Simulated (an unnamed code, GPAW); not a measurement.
**Si(111) with SiHCl2 on 25 % of the top atoms and H on the rest: bands and core levels**

Aim: core-level components, unfolded bands and work function of Si(111) with SiHCl2 on 25 % of the top atoms and H on the rest.

Method: DFT, PBE, plane-wave PAW, default files, scalar-relativistic, in the first sound run; inputs show where later runs differ, in the unnamed code and GPAW 26.7.0.

### Step 1. Set-up

The cell holds 35 atoms: 2 Cl, 8 H and 25 Si. Cell: a = 7.679 Å, b = 7.679 Å, c = 25.368 Å, α = 90.0°, β = 90.0°, γ = 60.0°. It derives from Si. How the cell was made: terminated face; group: SiHCl2; share of top atoms: 0.25; rest: H; oxygen in back bonds: 0; lower face: H. Regions: ad, 7 atoms (1 Si, 2 Cl and 4 H); L1, 4 atoms (4 Si); L2, 4 atoms (4 Si); L3, 4 atoms (4 Si); mid, 4 atoms (4 Si); rest, 12 atoms (8 Si and 4 H). Vacuum lies along c.

### Step 2. Relaxing the atoms

The cut or typed positions aren't at rest, and spectra shift with geometry, so the relaxation comes first. 12 atoms are held to stand for the bulk. A dipole correction cancels the field between unlike faces.

input.yaml

```yaml
crystal:
  lattice:
    - [7.6791796437, 0.0, 0.0]
    - [3.8395898218, 6.6503646517, 0.0]
    - [0.0, 0.0, 25.3684769138]
  atoms:
    - { symbol: Cl, position: [5.7425e-05, 0.251710412, 0.724066998] }
    - { symbol: Cl, position: [0.748232874, 5.6001e-05, 0.724066998] }
    - { symbol: H, position: [0.18295153, 0.817008802, 0.716694068] }
    - { symbol: Si, position: [0.0, 0.0, 0.697076808] }
    - { symbol: H, position: [0.5, 0.0, 0.665541608] }
    - { symbol: H, position: [0.0, 0.5, 0.665541608] }
    - { symbol: H, position: [0.5, 0.5, 0.665541608] }
    - { symbol: Si, position: [0.0, 0.0, 0.611537577] }
    - { symbol: Si, position: [0.5, 0.0, 0.611537577] }
    - { symbol: Si, position: [0.0, 0.5, 0.611537577] }
    - { symbol: Si, position: [0.5, 0.5, 0.611537577] }
    - { symbol: Si, position: [0.833333333, 0.333333333, 0.580642818] }
    - { symbol: Si, position: [0.333333333, 0.333333333, 0.580642818] }
    - { symbol: Si, position: [0.833333333, 0.833333333, 0.580642818] }
    - { symbol: Si, position: [0.333333333, 0.833333333, 0.580642818] }
    - { symbol: Si, position: [0.833333333, 0.333333333, 0.48795854] }
    - { symbol: Si, position: [0.333333333, 0.333333333, 0.48795854] }
    - { symbol: Si, position: [0.833333333, 0.833333333, 0.48795854] }
    - { symbol: Si, position: [0.333333333, 0.833333333, 0.48795854] }
    - { symbol: Si, position: [0.166666667, 0.166666667, 0.45706378] }
    - { symbol: Si, position: [0.666666667, 0.166666667, 0.45706378] }
    - { symbol: Si, position: [0.166666667, 0.666666667, 0.45706378] }
    - { symbol: Si, position: [0.666666667, 0.666666667, 0.45706378] }
    - { symbol: Si, position: [0.166666667, 0.166666667, 0.364379502] }
    - { symbol: Si, position: [0.666666667, 0.166666667, 0.364379502] }
    - { symbol: Si, position: [0.166666667, 0.666666667, 0.364379502] }
    - { symbol: Si, position: [0.666666667, 0.666666667, 0.364379502] }
    - { symbol: Si, position: [0.0, 0.0, 0.333484743] }
    - { symbol: Si, position: [0.5, 0.0, 0.333484743] }
    - { symbol: Si, position: [0.0, 0.5, 0.333484743] }
    - { symbol: Si, position: [0.5, 0.5, 0.333484743] }
    - { symbol: H, position: [0.0, 0.0, 0.275933002] }
    - { symbol: H, position: [0.5, 0.0, 0.275933002] }
    - { symbol: H, position: [0.0, 0.5, 0.275933002] }
    - { symbol: H, position: [0.5, 0.5, 0.275933002] }
kpoints:
  mp_grid: { grid: [3, 3, 1] }
scf:
  occupations: { method: fermi_dirac, width: 0.02 }
  n_extra_bands: 25
hamiltonian:
  xc: pbe
  pseudopotentials: { kind: paw }
output:
  forces: true
  write_potential: true
  volumetric_format: []
efield:
  axis: 3
  dipole_correction: true
relax:
  f_tol: 0.03
  max_steps: 70
  constraints: [{ sites: [23, 24, 25, 26, 27, 28, 29, 30, 31, 32, 33, 34] }]
```

On the command line:

```bash
dft run input.yaml --threads 8 --pin off --max-ram 24576MiB --backend cpu --events-out ev --progress --plain --runs-dir out
```

Numbers of over 12 decimals in the logs are rounded to 6 here.

Output:

```text
scf.n_extra_bands = 25 over 61 filled bands (N_el = 122.0): the run solves 86 bands
Engine: dft, aarch64-unknown-linux-gnu
Pseudopotentials: kind: paw
Pseudopotential: Cl, paw, valence charge 7, recommended cutoff 420 eV (normal), Cl.paw
Pseudopotential: H, paw, valence charge 1, recommended cutoff 420 eV (normal), H.paw
Pseudopotential: Si, paw, valence charge 4, recommended cutoff 420 eV (normal), Si.paw
Functional definition: PBE
  parameter kappa = 0.804
  parameter beta = 0.066725
  exchange = pbe_x(kappa = kappa, mu = beta*pi^2/3)
  correlation = pbe_c(beta = beta)
Crystal: 35 atoms, lattice volume = 1295.551 Å³
Basis set: ecut = 420 eV, 25279 PW (Γ), exchange–correlation on 108×108×360 points (8 copies of the dense FFT grid, shifted against one another)
Bands: 86, of which v1, the nominal top of the filled ones, is band 61 counted from 1 (60 counted from 0)
Symmetry: 1 space group operations
Space group: P1 (ITA 1), of the structure as read, at distance tolerance 1.1e-4 Å
k-points: 5 of 9 (time reversal used)
Non-local potential: Cl, projectors of the file, l = 0: 2, l = 1: 2, l = 2: 2
Non-local potential: H, projectors of the file, l = 0: 2, l = 1: 1
Non-local potential: Si, projectors of the file, l = 0: 2, l = 1: 2, l = 2: 2
PAW form: soft (Blöchl's): semilocal exchange-correlation on the pseudo side does not see the compensation charge
PAW one-centre angular grid: Cl, 110 points (default); XC on 64 Gauss nodes
PAW one-centre angular grid: H, 110 points (default); XC on 64 Gauss nodes
PAW one-centre angular grid: Si, 110 points (default); XC on 64 Gauss nodes
Initial density: superposition of atomic densities (neutral atoms: chi_scale 0, normalization atom), corrected by the library's trained network
Initial wavefunctions: pseudopotential atomic-orbital guess
Functional: x = pbe(κ = 0.804, μ = 0.219515), c = pbe(β = 0.066725)
SCF iter   1: F=—  HF=-18182.373435 eV  |F-HF|=—  |Δ(HF+E_count)|=         —  Δρ=1.94e-3  dr2=4.93e-1  ethr=1.77e-3  p=-0.123 e·Å  D=-1.71e-2 V/Å  ΔV_dip=0.43 eV  dr2_dipole=1.20e-2  V_vac-E_F(+/−)=4.17/3.73 eV  ⟨swp⟩=8.8  Hψ=2460  notcnv=0  defer=22
efield: sawtooth ramp at fractional position 0.9500 (placed from the atoms, in the widest stretch of the axis that holds none; the zero of the levels goes with the place), width 0.1000; the density the first Hamiltonian is built on has a dipole p = -0.123 e·Å; the dipole correction subtracts the counter field D = -1.71e-2 V/Å, which shifts the + side's vacuum level by +0.43 eV against the − side's; the planar-averaged density in the ramp window peaks in size at 3.0e-5 e/Å³
preconditioner: auto → Resta (q_TF=auto, 1.840 Å⁻¹)  ε∞=3.0  [insulator: Δε(μ)=1.130 eV  Ē_g=7.978 eV  σ=0.020 eV  W_gap=1.00  n_scr=134 (ndim 8)  ℏωp=11.2 eV  f_vac=0.487  D(μ)=0.00/eV (n_scr^D=0)  ε∞_Penn≈3.0  vacuum switching on, ρ_ref=4.6e-3 e/Å³]
SCF iter   2: F=—  HF=-18182.303907 eV  |F-HF|=—  |Δ(HF+E_count)|=   6.95e-2  Δρ=8.15e-4  dr2=3.34e-2  ethr=4.04e-4  p=-0.056 e·Å  D=-7.81e-3 V/Å  ΔV_dip=0.20 eV  dr2_dipole=5.99e-3  V_vac-E_F(+/−)=4.40/4.20 eV  ⟨swp⟩=3.4  Hψ=605  notcnv=0  defer=96
SCF iter   3: F=—  HF=-18182.301076 eV  |F-HF|=—  |Δ(HF+E_count)|=   2.83e-3  Δρ=3.80e-4  dr2=4.05e-3  ethr=2.73e-5  p=-0.096 e·Å  D=-1.34e-2 V/Å  ΔV_dip=0.34 eV  dr2_dipole=7.49e-4  V_vac-E_F(+/−)=4.45/4.11 eV  ⟨swp⟩=3.0  Hψ=528  notcnv=0  defer=96
SCF iter   4: F=—  HF=-18182.301951 eV  |F-HF|=—  |Δ(HF+E_count)|=   8.75e-4  Δρ=2.12e-4  dr2=1.47e-3  ethr=3.32e-6  p=-0.080 e·Å  D=-1.11e-2 V/Å  ΔV_dip=0.28 eV  dr2_dipole=2.32e-4  V_vac-E_F(+/−)=4.43/4.15 eV  ⟨swp⟩=2.2  Hψ=692  notcnv=0  defer=96
SCF iter   5: F=—  HF=-18182.302284 eV  |F-HF|=—  |Δ(HF+E_count)|=   3.32e-4  Δρ=4.98e-5  dr2=5.23e-5  ethr=1.20e-6  p=-0.085 e·Å  D=-1.18e-2 V/Å  ΔV_dip=0.30 eV  dr2_dipole=2.60e-6  V_vac-E_F(+/−)=4.46/4.16 eV  ⟨swp⟩=2.0  Hψ=577  notcnv=0  defer=96
SCF iter   6: F=-18182.302315 eV  HF=-18182.302312 eV  |F-HF|=3.37e-6  |Δ(HF+E_count)|=   2.83e-5  Δρ=1.83e-5  dr2=6.12e-6  ethr=1.84e-8  p=-0.083 e·Å  D=-1.16e-2 V/Å  ΔV_dip=0.29 eV  dr2_dipole=2.43e-9  V_vac-E_F(+/−)=4.46/4.17 eV  ⟨swp⟩=12.0  Hψ=4122  notcnv=0
SCF 1 converged in 6 iterations: F = -18182.302315 eV  dr2 = 6.12e-6
  greatest PAW one-centre occupation: 0.911 electrons in one spin orbital (limit 2), on the Cl atom at site 0 (counted from 0), in its partial waves of l = 0
relax step   1: F+E_penalty+E_count = -18182.30231525 eV  Δ(F+E_penalty+E_count) = +0.000e0 eV  max|allowed force component| = 2.893e0 eV/Å  Δτ_max = 0.0000 Å  (6 SCF iters, dr2 threshold 2.25e-5 eV, accepted)
Initial density: handed on by an earlier stage of this run
Initial wavefunctions: those handed on with the density
iter 1 solved again at ethr=2.01e-4 eV; its pass at ethr=3.10e-3 eV (dr2=2.46e-1 eV) is discarded
SCF iter   1: F=—  HF=-18183.110206 eV  |F-HF|=—  |Δ(HF+E_count)|=         —  Δρ=4.63e-3  dr2=2.48e-1  ethr=2.01e-4  p=-0.083 e·Å  D=-1.16e-2 V/Å  ΔV_dip=0.29 eV  dr2_dipole=5.63e-4  V_vac-E_F(+/−)=4.48/4.19 eV  ⟨swp⟩=2.2  Hψ=1480  notcnv=0  defer=86
efield: sawtooth ramp at fractional position 0.9500 (handed on by an earlier solve), width 0.1000; the density the first Hamiltonian is built on has a dipole p = -0.083 e·Å; the dipole correction subtracts the counter field D = -1.16e-2 V/Å, which shifts the + side's vacuum level by +0.29 eV against the − side's; the planar-averaged density in the ramp window peaks in size at 2.3e-6 e/Å³
preconditioner: auto → Resta (q_TF=auto, 1.840 Å⁻¹)  ε∞=3.0  [insulator: Δε(μ)=1.081 eV  Ē_g=7.951 eV  σ=0.020 eV  W_gap=1.00  n_scr=134 (ndim 8)  ℏωp=11.2 eV  f_vac=0.482  D(μ)=0.00/eV (n_scr^D=0)  ε∞_Penn≈3.0  vacuum switching on, ρ_ref=4.6e-3 e/Å³]
SCF iter   2: F=—  HF=-18183.056478 eV  |F-HF|=—  |Δ(HF+E_count)|=   5.37e-2  Δρ=2.16e-3  dr2=4.30e-2  ethr=2.01e-4  p=-0.111 e·Å  D=-1.56e-2 V/Å  ΔV_dip=0.39 eV  dr2_dipole=4.77e-3  V_vac-E_F(+/−)=4.61/4.21 eV  ⟨swp⟩=3.0  Hψ=584  notcnv=0  defer=86
SCF iter   3: F=—  HF=-18183.051229 eV  |F-HF|=—  |Δ(HF+E_count)|=   5.25e-3  Δρ=6.29e-4  dr2=2.08e-2  ethr=3.52e-5  p=-0.193 e·Å  D=-2.69e-2 V/Å  ΔV_dip=0.68 eV  dr2_dipole=7.46e-3  V_vac-E_F(+/−)=4.84/4.16 eV  ⟨swp⟩=3.0  Hψ=807  notcnv=0  defer=86
SCF iter   4: F=—  HF=-18183.048450 eV  |F-HF|=—  |Δ(HF+E_count)|=   2.78e-3  Δρ=2.05e-4  dr2=1.31e-3  ethr=1.71e-5  p=-0.154 e·Å  D=-2.15e-2 V/Å  ΔV_dip=0.55 eV  dr2_dipole=4.50e-4  V_vac-E_F(+/−)=4.76/4.22 eV  ⟨swp⟩=3.0  Hψ=570  notcnv=0  defer=86
[...]
SCF iter   5: F=—  HF=-18183.314498 eV  |F-HF|=—  |Δ(HF+E_count)|=   1.53e-6  Δρ=6.36e-6  dr2=9.96e-7  ethr=1.34e-8  p=-0.175 e·Å  D=-2.45e-2 V/Å  ΔV_dip=0.62 eV  dr2_dipole=8.31e-8  V_vac-E_F(+/−)=4.75/4.13 eV  ⟨swp⟩=2.0  Hψ=405  notcnv=0  defer=95
SCF iter   6: F=-18183.314498 eV  HF=-18183.314498 eV  |F-HF|=1.28e-8  |Δ(HF+E_count)|=   6.27e-9  Δρ=1.90e-6  dr2=8.39e-8  ethr=8.20e-11  p=-0.175 e·Å  D=-2.45e-2 V/Å  ΔV_dip=0.62 eV  dr2_dipole=1.14e-8  V_vac-E_F(+/−)=4.75/4.13 eV  ⟨swp⟩=8.8  Hψ=3190  notcnv=0
SCF 18 converged in 6 iterations: F = -18183.314498 eV  dr2 = 8.39e-8
relax step  18: F+E_penalty+E_count = -18183.31449829 eV  Δ(F+E_penalty+E_count) = -7.812e-5 eV  max|allowed force component| = 1.978e-2 eV/Å  Δτ_max = 0.0410 Å  (6 SCF iters, accepted)
NSCF: frozen V_eff on 5 k-points
the band table was solved once a step of the walk had ended and its energy, with any forces and stress, was formed, with the checks that follow a solve (2992 applications of the Hamiltonian). They found nothing against the state; the energy, forces and stress were not computed again (output.eigenvalues in the input reference)
WARN: The output density's exchange-correlation potential varies sharply where the density is thin. Do not read a vacuum level from v_tot or v_xc, or from such a field of the output density. On a cell that repeats whose density bears no net charge and no dipole along the vacuum's axis use v_es (v_loc + v_h of the components); under efield.dipole_correction with no amplitude use v_es + v_field, which holds any externa [...]
SCF converged after 6 iterations
Free energy (F): -18183.314498 eV
Harris-Foulkes:  -18183.314498 eV  (|F-HF|=1.28e-8)
Internal energy: -18183.314498 eV  (E = F + TS)
E sigma→0 (E₀):  -18183.314498 eV
Fermi energy:    0.304210 eV
Dipole field:    D = -0.024433 V/Å  (p = -0.174933 e·Å, saw-weighted, corrected)
Work function:   Φ+ = 4.7497 eV   Φ− = 4.1299 eV
Levels:          The Fermi level and band energies are counted from a zero that moves with the ramp; work functions are not
--- Per-component energies (eV) ---
  E_band       = -666.736212
  E_kinetic    = 1439.421254
  E_local      = -31063.836648  (includes V_loc(G=0)·N_el)
  E_nonlocal   = 718.871546
  E_hartree    = 14900.448541
  E_xc         = -1662.914854
  E_vxc        = -1501.014750  (∫ρ·V_xc dr)
  E_paw        = -14143.631390  (= ΣΔE_a)
  E_vpaw       = -61.984352  (= ΣTr[D̂ρ^β])
  E_aug_tail   = -0.009634  (compensation charges beyond the density's cutoff)
  E_efield     = 0.002137  (sawtooth field / dipole correction)
  E_vefield    = 0.915328  (∫n·V_field dr)
  E_ewald      = 11628.334549
  E_smearing   = -0.000000  (= −TS)
  E_closure    = -0.000000  (closes the sum)
  Σ components = -18183.314498   (vs F -18183.314498, Δ=0.00e0)
--- Forces (eV/Å), atoms counted from 1 ---
  atom   1  Cl    -0.01977734    -0.01430804    -0.01126878
  atom   2  Cl     0.01068406    -0.00779444    -0.00186978
  atom   3  H      0.00089053     0.00776662    -0.00305608
  atom   4  Si     0.00511955     0.01660722     0.01763198
  atom   5  H     -0.00264568     0.00059337    -0.00019526
  atom   6  H     -0.00006566    -0.00145657    -0.00275811
  atom   7  H      0.00017688    -0.00108390    -0.00242417
  atom   8  Si     0.00384668    -0.00582034    -0.00125599
  atom   9  Si    -0.00088388     0.00100660     0.00078677
  atom  10  Si     0.00164626     0.00099458     0.00325801
  atom  11  Si    -0.00059344     0.00276027     0.00149506
  atom  12  Si    -0.00014738     0.00211451     0.00500288
  atom  13  Si    -0.00007556     0.00060646    -0.00133262
  atom  14  Si    -0.00010703    -0.00098904    -0.00287275
  atom  15  Si     0.00002631    -0.00173149    -0.00101787
  atom  16  Si     0.00068910    -0.00191706    -0.00107648
  atom  17  Si    -0.00010948    -0.00080654     0.00090232
  atom  18  Si     0.00013032     0.00166548     0.00108707
  atom  19  Si     0.00074165     0.00146592    -0.00027796
  atom  20  Si     0.00062317     0.00017265    -0.00092742
  atom  21  Si    -0.00091760    -0.00067016    -0.00088525
  atom  22  Si    -0.00072309    -0.00041063     0.00028564
  atom  23  Si     0.00066842     0.00076883     0.00117430
  atom  24  Si    -0.01006274     0.01493161    -0.07081020
  atom  25  Si     0.01024544     0.01529637    -0.07136113
  atom  26  Si     0.00058840    -0.01253764    -0.11676991
  atom  27  Si     0.00011315    -0.01715635    -0.03301998
  atom  28  Si    -0.00001400    -0.00161078     0.85198285
  atom  29  Si    -0.00002229     0.00454837     0.86529652
  atom  30  Si     0.00774166    -0.00149175     0.84228662
  atom  31  Si    -0.00797147    -0.00150204     0.84188349
  atom  32  H      0.00001033    -0.00010501    -0.77684822
  atom  33  H      0.00003691    -0.00210826    -0.77603059
  atom  34  H     -0.00335572     0.00112872    -0.77853233
  atom  35  H      0.00354766     0.00112981    -0.77857769
  max |Σ_I F_I| component: 9.50e-5 eV/Å
--- Band table (eV; the first three rows and the last of 5) ---
  k-point 0: bands = [... 57 lower, -0.7048, -0.7041, -0.2597, -0.2583, 0.8724, 0.8747, 0.8803, 1.3617, ... 21 higher]
  k-point 1: bands = [... 57 lower, -1.3710, -1.2982, -1.2037, -0.6592, 1.0125, 1.6360, 1.6729, 1.7043, ... 21 higher]
  k-point 2: bands = [... 57 lower, -1.3692, -1.2979, -1.2014, -0.6580, 1.0162, 1.6258, 1.6815, 1.6948, ... 21 higher]
  k-point 4: bands = [... 57 lower, -2.1698, -1.4285, -1.3889, -1.3029, 2.0984, 2.1371, 2.1515, 2.3497, ... 21 higher]
--- Relaxed structure (18 steps of the walk, 18 accepted, 0 SCFs on fresh bases) ---
  F+E_penalty+E_count = -18183.31449829 eV   max|allowed force component| = 1.978e-2 eV/Å
  atoms:
    - { symbol: Cl, position: [0.164209, 0.104943, 0.741019] }
    - { symbol: Cl, position: [0.731583, 0.103552, 0.740928] }
    - { symbol: H, position: [0.122122, 0.757397, 0.724261] }
    - { symbol: Si, position: [0.014534, -0.028368, 0.707045] }
    - { symbol: H, position: [0.503929, -0.00734366, 0.670577] }
    - { symbol: H, position: [-0.00155958, 0.505234, 0.671808] }
    - { symbol: H, position: [0.496440, 0.505061, 0.671820] }
    - { symbol: Si, position: [-0.000300735, 0.000711437, 0.613923] }
    - { symbol: Si, position: [0.500872, -0.00159034, 0.611672] }
    - { symbol: Si, position: [0.000268919, 0.501282, 0.612631] }
    - { symbol: Si, position: [0.498505, 0.501230, 0.612643] }
    - { symbol: Si, position: [0.832746, 0.334549, 0.582949] }
    - { symbol: Si, position: [0.333583, 0.332866, 0.582227] }
    - { symbol: Si, position: [0.834093, 0.833659, 0.581629] }
    - { symbol: Si, position: [0.332367, 0.833648, 0.581638] }
    - { symbol: Si, position: [0.833621, 0.332762, 0.489484] }
    - { symbol: Si, position: [0.333338, 0.333347, 0.489084] }
    - { symbol: Si, position: [0.834094, 0.833565, 0.488639] }
    - { symbol: Si, position: [0.332390, 0.833566, 0.488653] }
    - { symbol: Si, position: [0.166420, 0.167026, 0.457462] }
    - { symbol: Si, position: [0.666567, 0.167036, 0.457459] }
    - { symbol: Si, position: [0.166979, 0.666109, 0.457217] }
    - { symbol: Si, position: [0.666802, 0.666408, 0.457694] }
    - { symbol: Si, position: [0.166666667, 0.166666667, 0.364379502] }
    - { symbol: Si, position: [0.666667, 0.166666667, 0.364379502] }
    - { symbol: Si, position: [0.166667, 0.666666667, 0.364379502] }
    - { symbol: Si, position: [0.666667, 0.666666667, 0.364379502] }
    - { symbol: Si, position: [0.0, 0.0, 0.333485] }
    - { symbol: Si, position: [0.500000, 0.0, 0.333485] }
    - { symbol: Si, position: [-2.7755575615628914e-17, 0.5, 0.333485] }
    - { symbol: Si, position: [0.500000, 0.5, 0.333485] }
    - { symbol: H, position: [0.0, 0.0, 0.275933002] }
    - { symbol: H, position: [0.500000, 0.0, 0.275933002] }
    - { symbol: H, position: [-2.7755575615628914e-17, 0.5, 0.275933002] }
    - { symbol: H, position: [0.500000, 0.5, 0.275933002] }
```

Elapsed: 2.4 min, on 8 threads of Arm Neoverse V1, shared host; peak memory 2.8 GiB; 19 min of CPU time.

Step by step:

```csv
step,energy less that of the first step (eV),largest force component (eV/Å)
1,0.0000,2.8935
2,-0.7461,1.1183
3,-0.9453,0.2880
4,-0.9717,0.1603
5,-0.9825,0.1123
6,-0.9880,0.1027
7,-0.9901,0.0505
8,-0.9930,0.0280
9,-0.9975,0.1200
10,-0.9997,0.1646
11,-1.0029,0.1798
12,-1.0064,0.1506
13,-1.0084,0.1574
14,-1.0105,0.1052
15,-1.0118,0.0158
16,-1.0118,0.0158
17,-1.0121,0.0121
18,-1.0122,0.0198
```

The atoms that moved most (Å):

```csv
atom,dx,dy,dz,length
Cl1,0.697,-0.976,0.430,1.274
Cl2,0.270,0.688,0.428,0.854
H3,-0.696,-0.396,0.192,0.824
Si4,0.003,-0.189,0.253,0.316
H7,-0.008,0.034,0.159,0.163
H6,0.008,0.035,0.159,0.163
H5,0.002,-0.049,0.128,0.137
Si8,0.000,0.005,0.061,0.061
```

Numbers from this step:

```
free energy                                                         : -18183.3145 eV
Fermi energy                                                        : 0.3042 eV
symmetry operations                                                 : 1
gap on the k-mesh                                                   : 1.131 eV
ionisation potential, upper face                                    : 5.313 eV
upper vacuum level less the lowest empty level (Kohn–Sham affinity) : 4.182 eV
ionisation potential, lower face                                    : 4.692 eV
```

The relaxation ends 29 meV an atom lower, with a largest force component of 0.020 eV/Å on the free atoms.

(Continued in part 2 of 4.)

[Logs are printed without paths, hosts, clocks, repeated set-up lines and the standing remarks that a program may print on its own settings, such as how far it seeks lower states.]

[Hosts, paths, dates, database ids (printed as entryN), source tags and the programs' standing remarks are cut or masked in the printed files.]

[Maps of the electrostatic potential energy from the unnamed code leave out the sawtooth potential of an applied field or a dipole correction, so their vacuum need not be flat; work functions include it.]
